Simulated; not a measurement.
Three rocksalt compounds, relaxed with r2SCAN. No spin polarisation and no zero-point or thermal motion.

```tsv
compound	a (Å)
LaAs	6.204
LaBi	6.660
LaSb	6.563
```

**What is the misfit strain of a coherent LaAs film on LaSb?** ε∥ = (a_sub − a_film)/a_film = (6.563 − 6.204)/6.204 = +5.79 %: the film is in tension in the plane. At this size it stays coherent for a few layers at most.

**By Vegard's law, which share x of LaBi in (LaAs)₁₋ₓ(LaBi)ₓ matches the substrate?** (1 − x) × 6.204 + x × 6.660 = 6.563 gives x = (6.563 − 6.204)/(6.660 − 6.204) = 0.787.

Timing: 12 timed runs behind this needed 0.58 to 11 s of wall time each (median 2.8 s), on 2 to 4 threads of Arm Neoverse N1 or Intel Xeon 6975P-C (Granite Rapids), where recorded. Some shared hosts; development build.
